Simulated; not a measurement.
Method: DFT PBE, scalar-relativistic, plane waves, PAW. Settings: cutoff 420 eV, Γ-centred meshes spaced at most about 0.3 Å⁻¹, and about 0.25 Å⁻¹ or finer for metals (2π included), Gaussian smearing. No spin polarisation.

Temperature and zero-point effects are left out.

Question: Which of these relaxed structures of HfSc2O3 is the lowest in energy?
A.

```xyz
6
Lattice="3.0980 0.0000 0.0000 -1.5490 2.6829 0.0000 0.0000 0.0000 8.2762" Properties=species:S:1:pos:R:3 pbc="T T T"
Hf    0.0000    0.0000    0.0000
Sc    0.0000    1.7886    5.4432
Sc    1.5490    0.8943    2.8330
O     0.0000    1.7886    1.5545
O     1.5490    0.8943    6.7217
O     0.0000    0.0000    4.1381
```

B.

```xyz
6
Lattice="5.6407 0.0000 0.0000 -2.8204 4.8850 0.0000 0.0000 0.0000 2.8931" Properties=species:S:1:pos:R:3 pbc="T T T"
Hf    0.0000    0.0000    0.0000
Sc    2.8204    1.6283    0.0000
Sc    0.0000    3.2567    0.0000
O     2.8204    0.0000    1.4465
O     1.4102    2.4425    1.4465
O    -1.4102    2.4425    1.4465
```

C.

```xyz
6
Lattice="4.5947 0.0000 0.0000 -2.2973 3.9791 0.0000 0.0000 0.0000 4.1726" Properties=species:S:1:pos:R:3 pbc="T T T"
Hf    0.0000    0.0000    2.0863
Sc    0.0000    2.6527    0.0000
Sc    2.2973    1.3264    0.0000
O     0.0000    2.6527    2.0863
O     2.2973    1.3264    2.0863
O     0.0000    0.0000    0.0000
```

D.

```xyz
6
Lattice="5.2295 0.0000 0.0000 -2.6148 4.5289 0.0000 0.0000 0.0000 3.0848" Properties=species:S:1:pos:R:3 pbc="T T T"
Hf    0.0000    0.0000    1.5424
Sc    0.0000    3.0193    0.0000
Sc    2.6148    1.5096    0.0000
O     2.6148    0.0000    1.5424
O    -1.3074    2.2645    1.5424
O     1.3074    2.2645    1.5424
```

E.

```xyz
6
Lattice="3.0596 0.0000 0.0000 0.0000 3.0596 0.0000 0.0000 0.0000 8.8300" Properties=species:S:1:pos:R:3 pbc="T T T"
Hf    0.0000    0.0000    0.0000
Sc    0.0000    1.5298    5.6831
Sc    1.5298    0.0000    3.1469
O     0.0000    1.5298    3.4622
O     1.5298    0.0000    5.3679
O     1.5298    1.5298    0.0000
```

Answer: D. The next of these, A, lies 33 meV/atom higher. Forms: D P6/mmm; A P-3m1; E P-4m2; B P6/mmm; C P6/mmm. Counting O atoms around Hf and Sc (those within 1.25 times the shortest such distance or 1.15 times the sum of covalent radii, 1.27 where that leaves under three; a plus sign parts nearer from farther groups; the shortest distance is added where it exceeds 1.18 times the sum of covalent radii): D has Hf 6, Sc 6; A has Hf 6, Sc 6; E has Hf 4, Sc 5; B has Hf 12 from 3.2 Å, Sc 6; C has Hf 2+6, Sc 2+3. All come from invented guesses.

These runs have no spin–orbit coupling, which can matter for Hf. Cells relaxed within their symmetry can be saddle points. Some candidate types were left out of the draw beforehand, so a known form may be missing.
